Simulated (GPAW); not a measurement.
# AgAu (Fm-3m) in GPAW: further runs, part 3 of 3

GPAW 26.7.0. Earlier steps stand in the parts before.

## (6) Optical spectrum, PBE

This run uses another cell than the first one, of 18.28 Å³/atom, 1.082 times its volume.

The input, run.py:

```python
from ase import Atoms
from ase.dft.bandgap import bandgap
from ase.io import write
from gpaw import GPAW, PW
from gpaw.response.df import DielectricFunction

atoms = Atoms(['Ag', 'Au'],
              cell=[[0.0, 2.634452292, 2.634452292],
                    [2.634452292, 0.0, 2.634452292],
                    [2.634452292, 2.634452292, 0.0]],
              scaled_positions=[[0.5, 0.5, 0.5],
                                [0.0, 0.0, 0.0]],
              pbc=True)

calc = GPAW(mode=PW(450),
            xc='PBE',
            kpts={'size': (7, 7, 7), 'gamma': True},
            occupations={'name': 'fermi-dirac', 'width': 0.05},
            nbands=27,
            convergence={'density': 1e-06},
            maxiter=150,
            txt='gpaw.txt')
atoms.calc = calc
energy = atoms.get_potential_energy()
calc.write('gs.gpw')
write('result.traj', atoms)
print(f'Energy: {energy:.6f} eV')
print('Fermi level:', round(calc.get_fermi_level(), 4), 'eV')
print(f'Gap: {bandgap(calc)[0]:.4f} eV, direct: {bandgap(calc, direct=True)[0]:.4f} eV')

dense = calc.fixed_density(kpts={'size': (22, 22, 22), 'gamma': True},
                           nbands=40, convergence={'bands': 34, 'eigenstates': 1e-7},
                           update_fermi_level=True, txt='dense.txt')
dense.write('dense.gpw', mode='all')

df = DielectricFunction('dense.gpw', frequencies={'type': 'nonlinear', 'domega0': 0.05, 'omega2': 10},
                        eta=0.1, ecut=50, nbands=34, rate='eta', txt='df.txt')
for direction in ['x']:
    df.get_dielectric_function(xc='RPA', direction=direction, filename=f'df_{direction}.csv')
```

Potentials or basis: GPAW PAW data sets (gpaw-data 1.2.1), pw.

Command:

```console
OMP_NUM_THREADS=1 python run.py
```

gpaw.txt:

```text
__  _  _
 | _ |_)|_||  |
 |__||  | ||/\| - 26.7.0

Input parameters:
  mode=PW(ecut=450.00000000000006),
  convergence={'density': 1e-06},
  kpts=MonkhorstPack(size=(7, 7, 7), gamma=True),
  maxiter=150,
  nbands=27,
  occupations=Occupations(name='fermi-dirac', width=0.05),
  xc=XC(name='PBE')

Diagonalizing LCAO Hamiltonian
Converting LCAO to pw mode

               Ag

       Au

Atoms  # Å, Bohr magnetons
|   | symbol |        x |        y |        z |    initial magnetic moments |
|---|--------|----------|----------|----------|-----------------------------|
| 0 |     Ag | 2.634452 | 2.634452 | 2.634452 | ( 0.0000,  0.0000,  0.0000) |
| 1 |     Au | 0.000000 | 0.000000 | 0.000000 | ( 0.0000,  0.0000,  0.0000) |

Unit cell  # Å
| periodic |        x |        y |        z |  lengths |    angles |
|----------|----------|----------|----------|----------|-----------|
|      yes | 0.000000 | 2.634452 | 2.634452 | 3.725678 | 60.000000 |
|      yes | 2.634452 | 0.000000 | 2.634452 | 3.725678 | 60.000000 |
|      yes | 2.634452 | 2.634452 | 0.000000 | 3.725678 | 60.000000 |

Number of symmetries: 48
Symmetry operations  # r_c * U_cc + t_c -> r_c
|    | kind |            matrix            |
|----|------|------------------------------|
|  0 |  σ   |  1, 0, 0,  1, 0,-1,  1,-1, 0 |
|  1 |  C2  |  1, 0, 0,  1,-1, 0,  1, 0,-1 |
|  2 |  E   |  1, 0, 0,  0, 1, 0,  0, 0, 1 |
|  3 |  σ   |  1, 0, 0,  0, 0, 1,  0, 1, 0 |
|  4 |  C4  |  1, 0,-1,  1, 0, 0,  1,-1, 0 |
|  5 |  S6  |  1, 0,-1,  1,-1, 0,  1, 0, 0 |
|  6 |  σ   |  1, 0,-1,  0, 1,-1,  0, 0,-1 |
|  7 |  C3  |  1, 0,-1,  0, 0,-1,  0, 1,-1 |
|  8 |  S6  |  1,-1, 0,  1, 0, 0,  1, 0,-1 |
|  9 |  C4  |  1,-1, 0,  1, 0,-1,  1, 0, 0 |
| 10 |  C3  |  1,-1, 0,  0,-1, 1,  0,-1, 0 |
| 11 |  σ   |  1,-1, 0,  0,-1, 0,  0,-1, 1 |
| 12 |  σ   |  0, 1, 0,  1, 0, 0,  0, 0, 1 |
| 13 |  C4  |  0, 1, 0,  0, 1,-1, -1, 1, 0 |
| 14 |  C3  |  0, 1, 0,  0, 0, 1,  1, 0, 0 |
| 15 |  S6  |  0, 1, 0, -1, 1, 0,  0, 1,-1 |
| 16 |  C2  |  0, 1,-1,  1, 0,-1,  0, 0,-1 |
| 17 |  σ   |  0, 1,-1,  0, 1, 0, -1, 1, 0 |
| 18 |  S4  |  0, 1,-1,  0, 0,-1,  1, 0,-1 |
| 19 |  C4  |  0, 1,-1, -1, 1, 0,  0, 1, 0 |
| 20 |  C3  |  0, 0, 1,  1, 0, 0,  0, 1, 0 |
| 21 |  σ   |  0, 0, 1,  0, 1, 0,  1, 0, 0 |
| 22 |  S6  |  0, 0, 1,  0,-1, 1, -1, 0, 1 |
| 23 |  C4  |  0, 0, 1, -1, 0, 1,  0,-1, 1 |
| 24 |  S4  |  0, 0,-1,  1, 0,-1,  0, 1,-1 |
| 25 |  C3  |  0, 0,-1,  0, 1,-1,  1, 0,-1 |
| 26 |  C2  |  0, 0,-1,  0,-1, 0, -1, 0, 0 |
| 27 |  S6  |  0, 0,-1, -1, 0, 0,  0,-1, 0 |
| 28 |  S4  |  0,-1, 1,  1,-1, 0,  0,-1, 0 |
| 29 |  C4  |  0,-1, 1,  0, 0, 1, -1, 0, 1 |
| 30 |  C2  |  0,-1, 1,  0,-1, 0,  1,-1, 0 |
| 31 |  σ   |  0,-1, 1, -1, 0, 1,  0, 0, 1 |
| 32 |  C3  |  0,-1, 0,  1,-1, 0,  0,-1, 1 |
| 33 |  S6  |  0,-1, 0,  0, 0,-1, -1, 0, 0 |
| 34 |  S4  |  0,-1, 0,  0,-1, 1,  1,-1, 0 |
| 35 |  C2  |  0,-1, 0, -1, 0, 0,  0, 0,-1 |
| 36 |  C2  | -1, 1, 0,  0, 1, 0,  0, 1,-1 |
| 37 |  S6  | -1, 1, 0,  0, 1,-1,  0, 1, 0 |
| 38 |  S4  | -1, 1, 0, -1, 0, 1, -1, 0, 0 |
| 39 |  C3  | -1, 1, 0, -1, 0, 0, -1, 0, 1 |
| 40 |  S6  | -1, 0, 1,  0, 0, 1,  0,-1, 1 |
| 41 |  C2  | -1, 0, 1,  0,-1, 1,  0, 0, 1 |
| 42 |  C3  | -1, 0, 1, -1, 1, 0, -1, 0, 0 |
| 43 |  S4  | -1, 0, 1, -1, 0, 0, -1, 1, 0 |
| 44 |  C2  | -1, 0, 0,  0, 0,-1,  0,-1, 0 |
| 45 |  i   | -1, 0, 0,  0,-1, 0,  0, 0,-1 |
| 46 |  σ   | -1, 0, 0, -1, 1, 0, -1, 0, 1 |
| 47 |  C2  | -1, 0, 0, -1, 0, 1, -1, 1, 0 |

BZ-sampling:
  Number of BZ points: 343
  Number of IBZ points: 20

  Monkhorst-Pack size: [7, 7, 7]
  Monkhorst-Pack shift: [0, 0, 0]

K-points  # in reciprocal-cell coordinates
|     |                                coordinates |     weight |
|-----|--------------------------------------------|------------|
|   0 | (  0.00000000,   0.00000000,   0.00000000) | 0.00291545 |
|   1 | (  0.14285714,   0.14285714,   0.00000000) | 0.01749271 |
|   2 | (  0.14285714,   0.14285714,   0.14285714) | 0.02332362 |
|   3 | (  0.28571429,   0.14285714,   0.14285714) | 0.03498542 |
|   4 | (  0.28571429,   0.28571429,   0.00000000) | 0.01749271 |
|   5 | (  0.28571429,   0.28571429,   0.14285714) | 0.06997085 |
|   6 | (  0.28571429,   0.28571429,   0.28571429) | 0.02332362 |
|   7 | (  0.42857143,  -0.28571429,  -0.28571429) | 0.03498542 |
|   8 | (  0.42857143,   0.28571429,  -0.42857143) | 0.13994169 |
|   9 | (  0.42857143,   0.28571429,  -0.28571429) | 0.06997085 |
| ... |                                            |            |
|  19 | (  0.42857143,   0.42857143,   0.42857143) | 0.02332362 |

Plane wave coefficients: 821
Cutoff: 450.00000000000006 eV

Spin-components: 1 (collinear spins)
Bands:           27
Projectors:      12
Spin-degeneracy: 2
Datatype:        complex128

Parallelization:
  kpt:    1
  domain: 1
  band:   1

Density:
  Valence electrons: 28.0
  Components: 1
  Grid points: [20 20 20]
  Charge: 0.0  # |e|

Potential:
  Grid points: [20 20 20]

species:
  Ag:
    name:    Silver
    Z:       47.0
    valence: 17
    core:    30
    charge:  0.0  # [|e|]
    compensation charges:
      type: gauss
      rc: 0.40  # [Å]
      lmax: 2
    cutoffs:
      filter: 2.35  # [Å]
      core: 2.19  # [Å]
    projectors
    | kind |    occ | energy [eV] | rcut [Å] |
    |------|--------|-------------|----------|
    |   5s |  1.000 |      -4.401 |    1.286 |
    |   4p |  6.000 |     -58.577 |    1.328 |
    |   5p |  0.000 |      -0.738 |    1.328 |
    |   4d | 10.000 |      -7.446 |    1.180 |
    |    s |        |      22.811 |    1.286 |
    |    d |        |      19.766 |    1.180 |

    Using partial waves for Ag as LCAO basis

  Au:
    name:    Gold
    Z:       79.0
    valence: 11
    core:    68
    charge:  0.0  # [|e|]
    compensation charges:
      type: gauss
      rc: 0.42  # [Å]
      lmax: 2
    cutoffs:
      filter: 2.33  # [Å]
      core: 2.81  # [Å]
    projectors
    | kind |    occ | energy [eV] | rcut [Å] |
    |------|--------|-------------|----------|
    |   6s |  1.000 |      -5.728 |    1.323 |
    |   6p |  0.000 |      -0.775 |    1.323 |
    |   5d | 10.000 |      -6.891 |    1.323 |
    |    s |        |      21.484 |    1.323 |
    |    p |        |      26.436 |    1.323 |
    |    d |        |      20.321 |    1.323 |

    Using partial waves for Au as LCAO basis

Reference energy: -661196.097463  # eV

eigensolver:
  PPCG
  Converge bands: occupied
  niter=2

density mixing:
  MSR1-Mixer
  Pratt-step length: 0.05
  Maximum mixing coefficient: 0.75
  Old densities: 10
  SVD Regularization: 0.005
  Good broyden scale: 1.0
  Trust region scale: 1.0
  Backstep threshold: 4.0
  History deletion threshold: 6.0
  Fourier metric: weight=20.0, sigma=0.015

occupation numbers:
  Fermi-Dirac:
    width: 0.0500  # eV

poisson solver:
  ecut: 3600.0000000000005  # eV

xc functional:
  name: PBE with 2 nearest neighbor stencil

convergence criteria:
- Maximum integral of absolute [dens]ity change: 1e-06 electrons / valence electron
- Maximum [total energy] change in last 3 cyles: 0.0005 eV / valence electron
- Maximum integral of absolute [eigenst]ate change: 4e-08 eV^2 / valence electron
maximum number of iterations: 150

SCF iterations
|iter     | |      energy | eigst |  dens |
|---------|-|-------------|-------|-------|
|iter:   1| |   -5.824143 | -0.46 |       |
|iter:   2| |   -5.702975 | -2.87 | -1.23 |
|iter:   3| |   -5.314262 | -2.42 | -1.29 |
|iter:   4| |   -5.306625 | -4.06 | -2.21 |
|iter:   5| |   -5.305026c| -4.48 | -2.45 |
|iter:   6| |   -5.304691c| -5.21 | -2.88 |
|iter:   7| |   -5.304697c| -6.76 | -3.56 |
|iter:   8| |   -5.304698c| -7.01 | -3.97 |
|iter:   9| |   -5.304698c| -8.43c| -4.99 |
|iter:  10| |   -5.304698c| -8.64c| -5.30 |
|iter:  11| |   -5.304698c| -9.75c| -6.78c|

Converged in 11 steps
Energy contributions relative to reference atoms: (reference = -661196.097463)

Energy contributions:
  Kinetic:           4.762010
  Coulomb:          -5.776567
  Zero:              0.289118
  External:          0.000000
  Xc:               -4.576719
  Entropy:          -0.005081
  Spinorbit:         0.000000
  ----------------------------
  Free energy:      -5.307238
  Extrapolated:     -5.304698

dipole moment: (-18.107292, -18.107292, -18.107292)  # |e|*Ang

Fermi level: 7.651
Eigenvalues  # (at kpt = [0.000, 0.000, 0.000])
| band index |      eig [eV] | occ [0-2] |
|------------|---------------|-----------|
|          0 |       -47.393 |     2.000 |
|        ... |               |           |
|          6 |         2.191 |     2.000 |
|          7 |         2.191 |     2.000 |
|          8 |         2.191 |     2.000 |
|          9 |         5.803 |     2.000 |
|         10 |         5.803 |     2.000 |
|         11 |         5.803 |     2.000 |
[... 8 lines left out ...]
|         20 |        22.905 |     0.000 |
|         21 |        23.925 |     0.000 |
|        ... |               |           |
|         26 |        29.467 |     0.000 |

No gap
No difference between direct/indirect transitions
# Writing to gs.gpw (mode='')
```

Run time: 4.6 min. Hardware: 1 thread of Arm Neoverse V1, shared host; peak memory 0.55 GiB.

Results:

```yaml
Free_energy: -5.3072 eV
Band_gap_on_the_k_mesh: none (metal or under the smearing width)
```

Dielectric function (mean over the directions given):
| energy (eV) | real part | imaginary part |
| --- | --- | --- |
| 0.67 | -103.05 | 106.93 |
| 1.26 | -46.35 | 16.36 |
| 1.89 | -16.74 | 5.86 |
| 2.54 | -5.72 | 4.13 |
| 3.17 | -2.11 | 7.21 |
| 3.76 | -2.69 | 5.81 |
| 4.44 | -1.67 | 5.20 |
| 5.01 | -2.00 | 5.13 |
| 5.68 | -2.19 | 4.38 |
| 6.31 | -1.84 | 3.71 |
| 6.87 | -1.27 | 3.03 |
| 7.55 | -1.21 | 2.75 |
| 8.16 | -1.04 | 2.30 |
| 8.80 | -1.01 | 2.06 |
| 9.47 | -0.78 | 1.62 |
| 10.16 | -0.57 | 1.26 |
| 10.78 | -0.36 | 1.03 |
| 11.41 | -0.09 | 0.86 |
| 12.08 | 0.14 | 0.75 |
| 12.65 | 0.32 | 0.77 |
| 13.36 | 0.53 | 0.81 |
| 13.97 | 0.56 | 0.80 |
| 14.61 | 0.69 | 0.84 |
| 15.26 | 0.75 | 0.87 |
| 15.94 | 0.87 | 1.10 |
| 16.64 | 0.59 | 1.15 |
| 17.36 | 0.52 | 1.04 |
| 18.12 | 0.48 | 0.94 |
| 18.90 | 0.55 | 0.84 |
| 19.87 | 0.59 | 0.81 |

Caveat: the intraband term hangs on this k mesh; the long-wavelength limit can be off by several per cent where d states take part; independent-particle spectra lack excitons. Spin-orbit coupling is left out, which matters for the levels of Au.

## (7) Overview

| cell | gap on the mesh (eV) |
| --- | --- |
| Fm-3m, 16.9 Å³/atom | none |
| Fm-3m, 17.25 Å³/atom | none |
| Fm-3m, 17.59 Å³/atom | none |
| Fm-3m, 17.94 Å³/atom | none |
| Fm-3m, 18.28 Å³/atom | none |

Alike in all rows: task optical spectrum; level PBE; potentials or basis GPAW PAW data sets (gpaw-data 1.2.1), pw; no spin polarisation; k mesh 7 × 7 × 7; cutoff (eV) 450; smearing fermi-dirac 0.05 eV.

Every run on the cell as given and a fine mesh finds a metal.

Caveats: the intraband term hangs on this k mesh; the long-wavelength limit can be off by several per cent where d states take part; independent-particle spectra lack excitons.

Absolute energies hang on the potentials; compare differences alone.
